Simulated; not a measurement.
Method: DFT PBE, scalar-relativistic, plane waves, PAW. All cells share a 420 eV cutoff and Γ-centred k meshes spaced about 0.3 Å⁻¹ or finer (0.25 for metals, 2π included). No spin polarisation.

Relaxed structures of Sn4Se3, with energies over the first row. Coordination counts Se atoms around Sn (those within 1.25 times the shortest such distance or 1.15 times the sum of covalent radii; a plus sign parts nearer from farther groups; the shortest distance is added where it exceeds 1.18 times the sum of covalent radii; a slash parts the counts of unlike sites).

```csv
#,form,sites,V (Å³/atom),coordination,ΔE (meV/atom)
1,P4/nmm,"Sn 2a, 2c, 2c, 2c; Se 2c, 2c, 2c",28.5,Sn 4 from 4.0 Å/5/5+1,0
2,P-43m,Sn 4e; Se 3d,31.2,Sn 3,107
3,Pm-3m,"Sn 1a, 3c; Se 3d",30.6,Sn 4/6,115
4,I-43d,Sn 16c; Se 12a,27.3,Sn 3+3,123
```

A further structure, relaxed alike:

```
Sn Se
1.0
     2.02638    1.16993   13.60225
    -2.02638    1.16993   13.60225
     0.00000   -2.33987   13.60225
Sn Se
4 3
Direct
  0.13818 0.13818 0.13818
  0.86182 0.86182 0.86182
  0.71260 0.71260 0.71260
  0.28740 0.28740 0.28740
  0.42572 0.42572 0.42572
  0.57428 0.57428 0.57428
  0.00000 0.00000 0.00000
```

Question: Where does it fall in the ranking, and at what energy?

Answer: It falls between rows 1 and 2, 47 meV/atom above row 1, with space group R-3m (No. 166) and 27.6 Å³/atom. Counting Se atoms around Sn, this cell has Sn 3/6 and row 1 has Sn 4 from 4.0 Å/5/5+1. Sn on its first site is surrounded by 3 Se at 2.99 Å and 3 Sn at 3.30 Å; Sn on its second site has 6 Se at 3.00–3.01 Å; Se on a site of symmetry 3m is surrounded by 6 Sn at 2.99–3.01 Å; around Se on a site of symmetry -3m lie 6 Sn at 3.00 Å.

The k mesh leaves some 4 meV/atom of noise in the energy of each metallic cell. Cells relaxed within their symmetry can be saddle points.

Time and hardware: 5 of the runs behind this (PBE cell relaxation; inputs of 7 to 14 atoms) took 2.4 to 24 min of wall time each (median 13 min), on one thread of Intel Xeon at 2.5 GHz (Skylake/Cascade Lake). Launch command: `dft run input.yaml --threads 1 --pin off --max-ram 2560MiB --backend cpu --events-out ev --progress --plain --runs-dir out`. The hosts were shared, so the times are rough. The program was a development build.
